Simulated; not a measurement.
## PbO-type ThN

Level of theory: DFT, PBEsol, scalar-relativistic, no spin polarisation; plane waves to 420 eV with PAW datasets, Γ-centred 8×8×6 mesh, 0.05 eV Gaussian smearing; PAW files: the program's generated set soft_2.

```
CELL_PARAMETERS angstrom
4.11265 0.00000 0.00000
0.00000 4.11265 0.00000
0.00000 0.00000 5.88184
ATOMIC_POSITIONS crystal
Th 0.50000 0.00000 0.18667
Th 0.00000 0.50000 0.81333
N 0.00000 0.00000 0.00000
N 0.50000 0.50000 0.00000
```

This is a trial structure; measured cells of the compound in the Crystallography Open Database are in space group Fm-3m (rock salt).

The run above is the reference. The same cell was run again with other input settings; several of them aren't fit for production, so the rows show the settings' effect and aren't properties of the material.

| keys changed | outcome | ΔE (meV/atom) | P (GPa) | gap on the mesh (eV) | cell moment (μB) | largest force component (eV/Å) | SCF iterations | rough core-seconds | new warnings |
| --- | --- | --- | --- | --- | --- | --- | --- | --- | --- |
| none (reference) | converged | 0.0 | 0.0 | metal | – | 0.000 | – | – | – |
| hamiltonian.xc: "pbesol" → "revpbe"; scf.eigensolver.kind: "davidson"; hamiltonian.dispersion: "d4" | converged | – | 1.1 | metal | – | 0.459 | 8 | 13 | – |
| hamiltonian.hubbard: {"sites": [{"species": "Th", "l": "f", "u_eff": 2.0}], "double_counting": "fll"} | converged | – | 1.4 | metal | – | 0.245 | 9 | 20 | filled band counts differ across k points |
| kpoints.mp_grid.grid: [8, 8, 6] → [10, 10, 8]; basis.xc_grid: 1 | converged | -1.7 | 0.0 | metal | – | 0.012 | 7 | 16 | – |
| scf.algorithm: "density_mixing"; hamiltonian.hubbard: {"sites": [{"species": "Th", "l": "f", "u_eff": 6.0}], "double_counting": "amf"} | converged | – | 0.0 | metal | – | 0.004 | 9 | 19 | filled band counts differ across k points |
| kpoints.mp_grid.grid: [8, 8, 6] → [4, 4, 3] | converged | 6.4 | 0.2 | metal | – | 0.035 | 7 | 3 | – |

ΔE is the energy with the smearing extrapolated to zero. It is left out where the change alters the Hamiltonian or the spin treatment. The varied runs start from atomic densities (corrected by the program's trained start where that serves), with the default search for lower states unless a row changes it.

(1) What happens with these changes: kpoints.mp_grid.grid: [8, 8, 6] → [6, 6, 5]?

Answer:

(1) outcome converged, ΔE (meV/atom) -0.3, P (GPa) 0.0, gap on the mesh (eV) metal, largest force component (eV/Å) 0.034, SCF iterations 7, rough core-seconds 5.

In «hamiltonian.xc: "pbesol" → "revpbe"; scf.eigensolver.kind: "davidson"; hamiltonian.dispersion: "d4"» the pressure rises though a dispersion correction pulls inward, so the other changes outweigh it.

1 further run (cut off, refused for memory, with changed atoms or starts, or in doubt) is left out.

Of the reference: These numbers lack spin–orbit coupling.

Hardware for the timed runs behind this: 4 threads of Arm Neoverse V1. The hosts were shared, and the program was a development build.
